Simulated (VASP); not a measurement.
# Ta3N4 (a cell with a defect) in VASP: relaxation of cell and atoms with PBEsol

Aim: the relaxation of cell and atoms of Ta3N4 (a cell with a defect) with PBEsol.

Program: VASP 6.6.1. These are calculated values, not measurements. Logs are shortened: lines on timing, memory, paths and dates and some standing lists are left out, and cuts for length are marked.

### 1 Starting point

The cell holds a defect, 7 atoms: a = 4.400 Å, b = 4.400 Å, c = 4.400 Å, α = 90.00°, β = 90.00°, γ = 90.00°.

The cell was built by a generator and needn't be a form met in nature.

### 2 Relaxation of cell and atoms, PBEsol

INCAR

```
SYSTEM = Ta3N4
  PREC = Accurate
  ENCUT = 600
  EDIFF = 1E-6
  ISMEAR = 1
  SIGMA = 0.2
  LREAL = .FALSE.
  LASPH = .TRUE.
  NELM = 80
  ALGO = Fast
  ISIF = 3
  LWAVE = .FALSE.
  LCHARG = .FALSE.
  GGA = PS
  IBRION = 2
  NSW = 60
  EDIFFG = -0.01
  KPAR = 4
```

KPOINTS

```
regular mesh
0
G
  10 10 10
  0 0 0
```

POSCAR

```
Ta3N4
1.0
    4.4000000000      0.0000000000      0.0000000000
    0.0000000000      4.4000000000      0.0000000000
    0.0000000000      0.0000000000      4.4000000000
Ta N
3 4
Direct
    0.0000000000      0.5000000000      0.5000000000
    0.5000000000      0.0000000000      0.5000000000
    0.5000000000      0.5000000000      0.0000000000
    0.5000000000      0.5000000000      0.5000000000
    0.5000000000      0.0000000000      0.0000000000
    0.0000000000      0.5000000000      0.0000000000
    0.0000000000      0.0000000000      0.5000000000
```

Potentials or basis: VASP PAW PBE potentials, release 64 (Ta_pv, N).

Run with:

```bash
$ cat potpaw_PBE.64/Ta_pv/POTCAR potpaw_PBE.64/N/POTCAR > POTCAR
$ mpirun -np 4 vasp_std > vasp.out
```

OUTCAR:

```text
SYSTEM = Ta3N4
   PREC = Accurate
   ENCUT = 600
   EDIFF = 1E-6
   ISMEAR = 1
   LREAL = .FALSE.
   LASPH = .TRUE.
   NELM = 80
   ISIF = 3
   GGA = PS
   IBRION = 2
   NSW = 60
   EDIFFG = -0.01

 ion  position               nearest neighbor table
   1  0.000  0.500  0.500-   4 2.20   6 2.20   7 2.20   6 2.20   7 2.20   4 2.20   3 3.11   2 3.11
                             2 3.11   2 3.11   3 3.11   3 3.11   3 3.11   2 3.11
   2  0.500  0.000  0.500-   4 2.20   5 2.20   7 2.20   5 2.20   4 2.20   7 2.20   3 3.11   1 3.11
                             3 3.11   1 3.11   3 3.11   1 3.11   3 3.11   1 3.11
   3  0.500  0.500  0.000-   4 2.20   5 2.20   6 2.20   4 2.20   5 2.20   6 2.20   2 3.11   2 3.11
                             2 3.11   1 3.11   2 3.11   1 3.11   1 3.11   1 3.11
   4  0.500  0.500  0.500-   1 2.20   2 2.20   3 2.20   3 2.20   2 2.20   1 2.20
   5  0.500  0.000  0.000-   2 2.20   3 2.20   2 2.20   3 2.20
   6  0.000  0.500  0.000-   1 2.20   3 2.20   1 2.20   3 2.20
   7  0.000  0.000  0.500-   1 2.20   2 2.20   1 2.20   2 2.20

  LATTYP: Found a simple cubic cell.
 ALAT       =     4.4000000000

  Lattice vectors:

 A1 = (   4.4000000000,   0.0000000000,   0.0000000000)
 A2 = (   0.0000000000,   4.4000000000,   0.0000000000)
 A3 = (   0.0000000000,   0.0000000000,   4.4000000000)

Analysis of symmetry for initial positions (statically):
=====================================================================
 Subroutine PRICEL returns:
 Original cell was already a primitive cell.

 Routine SETGRP: Setting up the symmetry group for a
 simple cubic supercell.

 Subroutine GETGRP returns: Found 48 space group operations
 (whereof 48 operations were pure point group operations)
 out of a pool of 48 trial point group operations.

The static configuration has the point symmetry O_h .

Analysis of symmetry for dynamics (positions and initial velocities):
=====================================================================
 Subroutine PRICEL returns:
 Original cell was already a primitive cell.

 Routine SETGRP: Setting up the symmetry group for a
 simple cubic supercell.

 Subroutine GETGRP returns: Found 48 space group operations
 (whereof 48 operations were pure point group operations)
 out of a pool of 48 trial point group operations.

The dynamic configuration has the point symmetry O_h .

 Subroutine INISYM returns: Found 48 space group operations
 (whereof 48 operations are pure point group operations),
 and found     1 'primitive' translations

----------------------------------------------------------------------------------------

                                     Primitive cell

  volume of cell :      85.1840

  direct lattice vectors                    reciprocal lattice vectors
     4.400000000  0.000000000  0.000000000     0.227272727  0.000000000  0.000000000
     0.000000000  4.400000000  0.000000000     0.000000000  0.227272727  0.000000000
     0.000000000  0.000000000  4.400000000     0.000000000  0.000000000  0.227272727

  length of vectors
     4.400000000  4.400000000  4.400000000     0.227272727  0.227272727  0.227272727

  position of ions in fractional coordinates (direct lattice)
     0.000000000  0.500000000  0.500000000
     0.500000000  0.000000000  0.500000000
     0.500000000  0.500000000  0.000000000
     0.500000000  0.500000000  0.500000000
     0.500000000  0.000000000  0.000000000
     0.000000000  0.500000000  0.000000000
     0.000000000  0.000000000  0.500000000

  ion indices of the primitive-cell ions
   primitive index   ion index
                 1           1
                 2           2
                 3           3
                 4           4
                 5           5
                 6           6
                 7           7

----------------------------------------------------------------------------------------

 KPOINTS: regular mesh

Automatic generation of k-mesh.
 Grid dimensions read from file:
 generate k-points for:   10   10   10

 Generating k-lattice:

  Cartesian coordinates                     Fractional coordinates (reciprocal lattice)
     0.022727273  0.000000000  0.000000000     0.100000000  0.000000000  0.000000000
     0.000000000  0.022727273  0.000000000     0.000000000  0.100000000  0.000000000
     0.000000000  0.000000000  0.022727273     0.000000000  0.000000000  0.100000000

  Length of vectors
     0.022727273  0.022727273  0.022727273

  Shift w.r.t. Gamma in fractional coordinates (k-lattice)
     0.000000000  0.000000000  0.000000000

 Subroutine IBZKPT returns following result:
 ===========================================

 Found     56 irreducible k-points:

 Following reciprocal coordinates:
            Coordinates               Weight
  0.000000  0.000000  0.000000      1.000000
  0.100000  0.000000  0.000000      6.000000
  0.200000  0.000000  0.000000      6.000000
  0.300000  0.000000  0.000000      6.000000
  0.400000  0.000000  0.000000      6.000000
  0.500000  0.000000  0.000000      3.000000
[... 16 lines left out ...]
  0.200000  0.100000  0.100000     24.000000
  0.300000  0.100000  0.100000     24.000000
 [... further k-points ...]
   k-points           NKPTS =     56   k-points in BZ     NKDIM =     56   number of bands    NBANDS=     31
   number of dos      NEDOS =    301   number of ions     NIONS =      7
   total plane-waves  NPLWV =  46656
   dimension x,y,z NGX =    36 NGY =   36 NGZ =   36
   dimension x,y,z NGXF=    72 NGYF=   72 NGZF=   72
   ions per type =               3   4
   NGX,Y,Z   is equivalent  to a cutoff of  13.60, 13.60, 13.60 a.u.
   NGXF,Y,Z  is equivalent  to a cutoff of  27.20, 27.20, 27.20 a.u.
 SYSTEM =  Ta3N4
   PREC   = accura    normal or accurate (medium, high low for compatibility)
   ISTART =      0    job   : 0-new  1-cont  2-samecut
   ICHARG =      2    charge: 1-file 2-atom 10-const
   ISPIN  =      1    spin polarized calculation?
   LNONCOLLINEAR =      F non collinear calculations
   LSORBIT =      F    spin-orbit coupling
   LASPH  =      T    aspherical Exc in radial PAW
   ENCUT  =  600.0 eV  44.10 Ry    6.64 a.u.   8.79  8.79  8.79*2*pi/ulx,y,z
   NELM   =     80;   NELMIN=  2; NELMDL= -5     # of ELM steps
   EDIFF  = 0.1E-05   stopping-criterion for ELM
   LREAL  =      F    real-space projection
   EDIFFG = -.1E-01   stopping-criterion for IOM
   NSW    =     60    number of steps for IOM
   IBRION =      2    ionic relax: 0-MD 1-quasi-New 2-CG
   NFREE  =      1    steps in history (QN), initial steepest desc. (CG)
   ISIF   =      3    stress and relaxation
   ISYM   =      2    0-nonsym 1-usesym 2-fastsym
   POTIM  = 0.5000    time-step for ionic-motion
   TEBEG  =    0.0;   TEEND  =   0.0 temperature during run
   PSTRESS=    0.0 pullay stress
   NELECT =      53.0000    total number of electrons
   NUPDOWN=      -1.0000    fix difference up-down
   EMIN   =  10.00;   EMAX   =-10.00  energy-range for DOS
   EFERMI =   0.00;   METHOD = LEGACY
   ISMEAR =     1;   SIGMA  =   0.20  broadening in eV -4-tet -1-fermi 0-gaus
   EFERMI_NEDOS =   21; number of points for ismear=-14 and -15
   IALGO  =     68    algorithm
   IMIX   =      4    mixing-type and parameters
     AMIX     =   0.40;   BMIX     =  1.00
     AMIX_MAG =   1.60;   BMIX_MAG =  1.00
  volume/ion in A,a.u.               =      12.17        82.12
  Fermi-wavevector in a.u.,A,eV,Ry     =   1.397593  2.641068 26.575807  1.953267
  Thomas-Fermi vector in A             =   2.520834
   LORBIT       =      0    0 simple, 1 ext, 2 COOP (PROOUT), +10 PAW based schemes
   GGA     = PS    functional components
   LHFCALC =     F    Hartree Fock is set to
   AEXX    =    0.0000 exact exchange contribution
   IVDW    =     0    specifies the selected vdW correction
   LEPSILON=     F    determine dielectric tensor
   LRPA    =     F    only Hartree local field effects (RPA)
 conjugate gradient relaxation of ions
 non-spin polarized calculation
 RMM-DIIS sequential band-by-band and
 Methfessel and Paxton  Order N= 1 SIGMA  =   0.20
  energy-cutoff  :      600.00
  volume of cell :       85.18
 maximum number of plane-waves:      2897
 NGX is ok and might be reduce to    36
   NGX = 17   NGY = 17   NGZ = 17

--------------------------------------- Ionic step        1  -------------------------------------------

 number of electron      53.0000010 magnetization

 Free energy of the ion-electron system (eV)
  ---------------------------------------------------
  ext. energy  EPLUGINS =         0.00000000
  ---------------------------------------------------
  free energy    TOTEN  =       -79.27518776 eV

  energy without entropy =      -79.26639175  energy(sigma->0) =      -79.27225576

------------------------ aborting loop because EDIFF is reached ----------------------------------------

  FORCE on cell =-STRESS in cart. coord.  units (eV):
  Direction    XX          YY          ZZ          XY          YZ          ZX
  --------------------------------------------------------------------------------------
  -------------------------------------------------------------------------------------
  Total      -13.8767953    -13.8767953    -13.8767953      0.0000000      0.0000000     -0.0000000
  in kB     -261.0007378   -261.0007378   -261.0007378      0.0000000      0.0000000     -0.0000000
  external PRESSURE =    -261.0007378 kB  Pullay stress =       0.0000000 kB
[... 149 lines left out ...]
  energy  without entropy=      -79.9516451755  energy(sigma->0) =      -79.95715745

--------------------------------------- Ionic step        5  -------------------------------------------

 number of electron      52.9999992 magnetization

 Free energy of the ion-electron system (eV)
  ---------------------------------------------------
  ext. energy  EPLUGINS =         0.00000000
  ---------------------------------------------------
  free energy    TOTEN  =       -79.96016287 eV

  energy without entropy =      -79.95191379  energy(sigma->0) =      -79.95741318

 E-fermi :   7.1816     XC(G=0): -12.7882

 val. band max:        7.1742398457   @ k =   0.4000   0.3000   0.3000
 cond. band min:       7.1887930007   @ k =   0.3000   0.3000   0.3000
 fundamental gap:      0.0145531550
 Fermi energy:         7.1816311908

 k-point     1 :       0.0000    0.0000    0.0000
  band No.  band energies     occupation
      1     -29.0454      2.00000
      2     -29.0454      2.00000
      3     -29.0454      2.00000
      4     -28.4726      2.00000
      5     -28.4726      2.00000
      6     -28.4726      2.00000
[... 805 lines left out ...]
     30       9.3426     -0.00000
     31       9.4097     -0.00000

 [... further k-points ...]

------------------------ aborting loop because EDIFF is reached ----------------------------------------

  FORCE on cell =-STRESS in cart. coord.  units (eV):
  Direction    XX          YY          ZZ          XY          YZ          ZX
  --------------------------------------------------------------------------------------
  -------------------------------------------------------------------------------------
  Total        0.0269673      0.0269673      0.0269673      0.0000000      0.0000000     -0.0000000
  in kB        0.5578025      0.5578025      0.5578025      0.0000000      0.0000000     -0.0000000
  external PRESSURE =       0.5578025 kB  Pullay stress =       0.0000000 kB
[... 22 lines left out ...]
  FREE ENERGIE OF THE ION-ELECTRON SYSTEM (eV)
  ---------------------------------------------------
  free  energy   TOTEN  =       -79.9601628743 eV

  energy  without entropy=      -79.9519137933  energy(sigma->0) =      -79.95741318

 reached required accuracy - stopping structural energy minimisation
```

It took 4.2 min on 4 MPI ranks of Intel Xeon Platinum 8488C (Sapphire Rapids), shared host; peak memory 0.32 GiB.

Results:

```
Free energy                            : -79.9602 eV
Relaxed volume                         : 11.07 Å³/atom
Relaxed cell                           : a = 4.263 Å, b = 4.263 Å, c = 4.263 Å, α = 90.00°, β = 90.00°, γ = 90.00°
Space group after relaxing (to 0.05 Å) : Pm-3m (No. 221)
Energy gained by relaxing              : 97.9 meV/atom
Ionic steps                            : 5
Pressure after relaxing                : 0.1 GPa
Band gap on the k mesh                 : none (metal or under the smearing width)
```

Step by step:
| step | energy change (eV) | largest force (eV/Å) | pressure (GPa) | volume (Å³) |
| --- | --- | --- | --- | --- |
| 1 | 0.0000 | 0.0000 | -26.10 | 85.18 |
| 2 | 3.4472 | 0.0000 | 109.99 | 63.01 |
| 3 | -0.6810 | 0.0000 | -2.31 | 78.01 |
| 4 | -0.6847 | 0.0000 | -0.58 | 77.60 |
| 5 | -0.6850 | 0.0000 | 0.06 | 77.46 |

Final structure:
```xyz
7
Lattice="4.2627 0.0000 0.0000 0.0000 4.2627 0.0000 0.0000 0.0000 4.2627" Properties=species:S:1:pos:R:3 pbc="T T T"
Ta    0.0000    2.1314    2.1314
Ta    2.1314    0.0000    2.1314
Ta    2.1314    2.1314    0.0000
N     2.1314    2.1314    2.1314
N     2.1314    0.0000    0.0000
N     0.0000    2.1314    0.0000
N     0.0000    0.0000    2.1314
```

Levels at points of the mesh, in eV from the Fermi level:
```csv
k point,band 24,band 25,band 26,band 27,band 28,band 29
"(0.00, 0.00, 0.00)",-2.62,-2.62,-1.45,-1.45,-1.45,0.59
"(0.50, 0.00, 0.00)",-2.82,-2.82,-2.68,-0.35,1.11,1.11
"(0.50, 0.50, 0.00)",-4.52,-0.86,0.93,1.27,1.61,1.61
"(0.50, 0.50, 0.50)",-1.94,-1.94,2.67,2.67,2.67,2.90
```

Caveat: the PAW data sets were made with another functional, which shifts forces and pressure a little. The run has no spin-orbit coupling, so splittings on Ta are missing.
